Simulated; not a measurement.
# Structure relaxation of CoGe

Level of theory: DFT PBE, scalar-relativistic, plane waves, PAW. Cutoff 420 eV, Γ-centred k mesh, Gaussian smearing, no spin polarisation in the final step.

The start puts CoGe on the litharge structure type (P4/nmm, No. 129), with Co in place of Pb, Ge in place of O, at a guessed volume.

```xyz
4
Lattice="3.4733 0.0000 0.0000 0.0000 3.4733 0.0000 0.0000 0.0000 4.3888" Properties=species:S:1:pos:R:3 pbc="T T T"
Co    0.0000    1.7367    1.0318
Co    1.7367    0.0000    3.3570
Ge    0.0000    0.0000    0.0000
Ge    1.7367    1.7367    0.0000
```

Cell and atoms relax at zero pressure; the relaxation can't lower the symmetry of the start. After a coarse first stage the cell is made exact in the group found at 0.06 Å.

Formation energies are uncorrected and refer to the elements' standard structures at the same level.

What does it relax into?

It ends in P4/mmm (No. 123). The result has the CuAu (L1_0) structure. Conventional cell: a = 2.871 Å, c = 3.006 Å. Around Co lie 8 Ge at 2.53 Å and 6 Co at 2.87–3.01 Å; around Ge lie 8 Co at 2.53 Å and 6 Ge at 2.87–3.01 Å.

Space group P4/mmm (No. 123). a = 2.871 Å, b = 2.871 Å, c = 3.006 Å, α = 90.00°, β = 90.00°, γ = 90.00°
```csv
atom,site,symmetry,x,y,z
Co,1d,4/mmm,0.5000,0.5000,0.5000
Ge,1a,4/mmm,0.0000,0.0000,0.0000
```

What are its volume, energy, density and gap?

The volume per atom is 12.39 Å³, the density is 8.82 g/cm³ and the energy over the elements is 0.01 eV/atom. The gap on the 20×20×18 mesh is 0 eV (a metal).

The final run used a 20×20×18 mesh on its 2-atom cell and 0.10 eV smearing. For metals, differences of a few meV/atom aren't resolved. A structure relaxed within its symmetry needn't be a true minimum.

Cost: 4 runs of about 3.4 core-minutes in all, on Arm Neoverse V1 (shared hosts).